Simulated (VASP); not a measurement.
# Si7Ge (P-43m) in VASP: notebook, part 2 of 2

VASP 6.6.1.

**3. Dielectric tensor, PBEsol**

INCAR reads:

```
SYSTEM = Si7Ge
PREC = Accurate
ENCUT = 600
EDIFF = 1E-8
ISMEAR = 0
SIGMA = 0.03
LREAL = .False.
LASPH = .True.
NELM = 80
ALGO = Fast
ISIF = 2
LWAVE = .False.
LCHARG = .False.
GGA = PS
LEPSILON = .True.
KPAR = 4
```

KPOINTS reads:

```
Automatic mesh
0
Monkhorst
  8 8 8
  0 0 0
```

POSCAR reads:

```
Si7Ge                                   
1.0
    5.4610963544      0.0000000000      0.0000000000
   -0.0000000000     -5.4610963544      0.0000000000
   -0.0000000000      0.0000000000     -5.4610963544
  Ge              Si            
     1     7
Direct
     0.7500000000000000    0.7500000000000000    0.7500000000000000
     0.2500000000000000    0.2500000000000000    0.7500000000000000
     0.2500000000000000    0.7500000000000000    0.2500000000000000
     0.7500000000000000    0.2500000000000000    0.2500000000000000
     0.4974590557803424    0.0025409442196576    0.0025409442196576
     0.0025409442196576    0.4974590557803424    0.0025409442196576
     0.0025409442196576    0.0025409442196576    0.4974590557803424
     0.4974590557803424    0.4974590557803424    0.4974590557803424
```

Potentials or basis: VASP PAW PBE potentials, release 64 (Ge_d, Si).

On the command line:

```sh
$ cat potpaw_PBE.64/Ge_d/POTCAR potpaw_PBE.64/Si/POTCAR > POTCAR
$ mpirun -np 4 vasp_std > vasp.out
```

OUTCAR:

```text
SYSTEM = Si7Ge
   PREC = Accurate
   ENCUT = 600
   EDIFF = 1E-8
   ISMEAR = 0
   LREAL = .False.
   LASPH = .True.
   NELM = 80
   ISIF = 2
   GGA = PS
   LEPSILON = .True.

 ion  position               nearest neighbor table
   1  0.750  0.750  0.750-   5 2.39   6 2.39   7 2.39   8 2.39
   2  0.250  0.250  0.750-   5 2.36   6 2.36   7 2.36   8 2.36
   3  0.250  0.750  0.250-   5 2.36   6 2.36   7 2.36   8 2.36
   4  0.750  0.250  0.250-   5 2.36   6 2.36   7 2.36   8 2.36
   5  0.497  0.003  0.003-   2 2.36   3 2.36   4 2.36   1 2.39
   6  0.003  0.497  0.003-   2 2.36   3 2.36   4 2.36   1 2.39
   7  0.003  0.003  0.497-   2 2.36   3 2.36   4 2.36   1 2.39
   8  0.497  0.497  0.497-   2 2.36   3 2.36   4 2.36   1 2.39

  LATTYP: Found a simple cubic cell.
 ALAT       =     5.4610963544

  Lattice vectors:

 A1 = (   5.4610963544,   0.0000000000,   0.0000000000)
 A2 = (   0.0000000000,  -5.4610963544,   0.0000000000)
 A3 = (   0.0000000000,   0.0000000000,  -5.4610963544)

Analysis of symmetry for initial positions (statically):
=====================================================================
 Subroutine PRICEL returns:
 Original cell was already a primitive cell.

 Routine SETGRP: Setting up the symmetry group for a
 simple cubic supercell.

 Subroutine GETGRP returns: Found 24 space group operations
 (whereof  6 operations were pure point group operations)
 out of a pool of 48 trial point group operations.

The static configuration has the point symmetry C_3v.
 The point group associated with its full space group is T_d .

Analysis of symmetry for dynamics (positions and initial velocities):
=====================================================================
 Subroutine PRICEL returns:
 Original cell was already a primitive cell.

 Routine SETGRP: Setting up the symmetry group for a
 simple cubic supercell.

 Subroutine GETGRP returns: Found 24 space group operations
 (whereof  6 operations were pure point group operations)
 out of a pool of 48 trial point group operations.

The dynamic configuration has the point symmetry C_3v.
 The point group associated with its full space group is T_d .

 Subroutine INISYM returns: Found 24 space group operations
 (whereof  6 operations are pure point group operations),
 and found     1 'primitive' translations

----------------------------------------------------------------------------------------

                                     Primitive cell

  volume of cell :     162.8694

  direct lattice vectors                    reciprocal lattice vectors
     5.461096354  0.000000000  0.000000000     0.183113414  0.000000000  0.000000000
     0.000000000 -5.461096354  0.000000000     0.000000000 -0.183113414  0.000000000
     0.000000000  0.000000000 -5.461096354     0.000000000  0.000000000 -0.183113414

  length of vectors
     5.461096354  5.461096354  5.461096354     0.183113414  0.183113414  0.183113414

  position of ions in fractional coordinates (direct lattice)
[... 731 lines left out ...]
     0.000000000 -5.461096354  0.000000000     0.000000000 -0.183113414  0.000000000
     0.000000000  0.000000000 -5.461096354     0.000000000  0.000000000 -0.183113414

 POSITION                                       TOTAL-FORCE (eV/Angst)
 -----------------------------------------------------------------------------------
      4.09582     -4.09582     -4.09582         0.000000      0.000000      0.000000
      1.36527     -1.36527     -4.09582         0.000000     -0.000000     -0.000000
      1.36527     -4.09582     -1.36527         0.000000      0.000000      0.000000
      4.09582     -1.36527     -1.36527         0.000000      0.000000     -0.000000
      2.71667     -0.01388     -0.01388         0.000031      0.000031      0.000031
      0.01388     -2.71667     -0.01388        -0.000031     -0.000031      0.000031
      0.01388     -0.01388     -2.71667        -0.000031      0.000031     -0.000031
      2.71667     -2.71667     -2.71667         0.000031     -0.000031     -0.000031
 -----------------------------------------------------------------------------------
    total drift:                                0.000000     -0.000000     -0.000000

  FREE ENERGIE OF THE ION-ELECTRON SYSTEM (eV)
  ---------------------------------------------------
  free  energy   TOTEN  =       -45.1292066123 eV

  energy  without entropy=      -45.1292066123  energy(sigma->0) =      -45.12920661

 HEAD OF MICROSCOPIC STATIC DIELECTRIC TENSOR (INDEPENDENT PARTICLE, excluding Hartree and local field effects)
 ------------------------------------------------------
          14.568204    -0.000000     0.000000
          -0.000000    14.568204     0.000000
          -0.000000     0.000000    14.568204
 ------------------------------------------------------

 Free energy of the ion-electron system (eV)
  ---------------------------------------------------
  ---------------------------------------------------
  free energy    TOTEN  =        -6.14270549 eV

  energy without entropy =       -6.14270549

------------------------ aborting loop because EDIFF is reached ----------------------------------------

--------------------------------------- Ionic step        2  -------------------------------------------

------------------------ aborting loop because EDIFF is reached ----------------------------------------

--------------------------------------- Ionic step        3  -------------------------------------------

 Free energy of the ion-electron system (eV)
  ---------------------------------------------------
  ---------------------------------------------------
  free energy    TOTEN  =        -6.14269226 eV

  energy without entropy =       -6.14269226

------------------------ aborting loop because EDIFF is reached ----------------------------------------

 PIEZOELECTRIC TENSOR FIELD DIRECTION 3  (e Angst)
 -----------------------------------------------------------------------------
    -0.01038 -0.45007  0.00000           (  0.00000  0.03777  0.00000)
    -0.45007 -0.01038  0.00000           (  0.03777  0.00000 -0.00000)
     0.00000 -0.00000  0.02271           (  0.00000 -0.00000  0.00000)

 PIEZOELECTRIC TENSOR FIELD DIRECTION 3  (C/m^2)
 -----------------------------------------------------------------------------
    -0.00102 -0.04427  0.00000
    -0.04427 -0.00102  0.00000
     0.00000 -0.00000  0.00223

 MACROSCOPIC STATIC DIELECTRIC TENSOR (including local field effects in DFT)
 ------------------------------------------------------
          13.845571     0.000000    -0.000000
           0.000000    13.845571     0.000000
          -0.000000     0.000000    13.845571
 ------------------------------------------------------

 PIEZOELECTRIC TENSOR (including local field effects)  for field in x, y, z        (e  Angst)
          XX          YY          ZZ          XY          YZ          ZX
  --------------------------------------------------------------------------------
  x     0.00000    -0.00000    -0.00000    -0.00000    -0.45774     0.00000
  y    -0.00000    -0.00000    -0.00000    -0.00000    -0.00000    -0.45774
  z    -0.00000    -0.00000     0.00000    -0.45774    -0.00000     0.00000

 PIEZOELECTRIC TENSOR (including local field effects)  for field in x, y, z        (C/m^2)
          XX          YY          ZZ          XY          YZ          ZX
  --------------------------------------------------------------------------------
  x     0.00000    -0.00000    -0.00000    -0.00000    -0.04503     0.00000
  y    -0.00000    -0.00000    -0.00000    -0.00000    -0.00000    -0.04503
  z    -0.00000    -0.00000     0.00000    -0.04503    -0.00000     0.00000

 BORN EFFECTIVE CHARGES (including local field effects) (in |e|, cummulative output)
 ---------------------------------------------------------------------------------
 ion    1
    1     0.01863     0.00000     0.00000
    2     0.00000     0.01863    -0.00000
    3     0.00000    -0.00000     0.01863
 ion    2
    1    -0.08661    -0.00000    -0.00000
    2    -0.00000    -0.08661    -0.00000
    3     0.00000     0.00000     0.05979
 ion    3
    1    -0.08661    -0.00000    -0.00000
    2    -0.00000     0.05979    -0.00000
    3     0.00000     0.00000    -0.08661
 ion    4
    1     0.05979    -0.00000    -0.00000
    2    -0.00000    -0.08661    -0.00000
    3     0.00000     0.00000    -0.08661
 ion    5
    1     0.02370     0.01770     0.01770
    2     0.01770     0.02370     0.01770
    3     0.01770     0.01770     0.02370
 ion    6
    1     0.02370     0.01770    -0.01770
    2     0.01770     0.02370    -0.01770
    3    -0.01770    -0.01770     0.02370
 ion    7
    1     0.02370    -0.01770     0.01770
    2    -0.01770     0.02370    -0.01770
    3     0.01770    -0.01770     0.02370
 ion    8
    1     0.02370    -0.01770    -0.01770
    2    -0.01770     0.02370     0.01770
    3    -0.01770     0.01770     0.02370
```

Run time: 9.7 min. Hardware: 4 MPI ranks of AMD EPYC 9R45 (Zen 5), shared host; peak memory 1 GiB.

What came out:

```
Electronic dielectric tensor (diagonal) : 13.85
Born charges (mean of the diagonal)     : Ge +0.02; Si -0.04, +0.02 e
```

Electronic dielectric tensor:
```
13.85  0.00  0.00
 0.00 13.85  0.00
 0.00  0.00 13.85
```

Born effective charge tensors (e):
atom 1, Ge
```
0.02 0.00 0.00
0.00 0.02 0.00
0.00 0.00 0.02
```
atom 2, Si
```
-0.09  0.00  0.00
 0.00 -0.09  0.00
 0.00  0.00  0.06
```
atom 3, Si
```
-0.09  0.00  0.00
 0.00  0.06  0.00
 0.00  0.00 -0.09
```
atom 4, Si
```
 0.06  0.00  0.00
 0.00 -0.09  0.00
 0.00  0.00 -0.09
```
atom 5, Si
```
0.02 0.02 0.02
0.02 0.02 0.02
0.02 0.02 0.02
```
atom 6, Si
```
 0.02  0.02 -0.02
 0.02  0.02 -0.02
-0.02 -0.02  0.02
```
atom 7, Si
```
 0.02 -0.02  0.02
-0.02  0.02 -0.02
 0.02 -0.02  0.02
```
atom 8, Si
```
 0.02 -0.02 -0.02
-0.02  0.02  0.02
-0.02  0.02  0.02
```
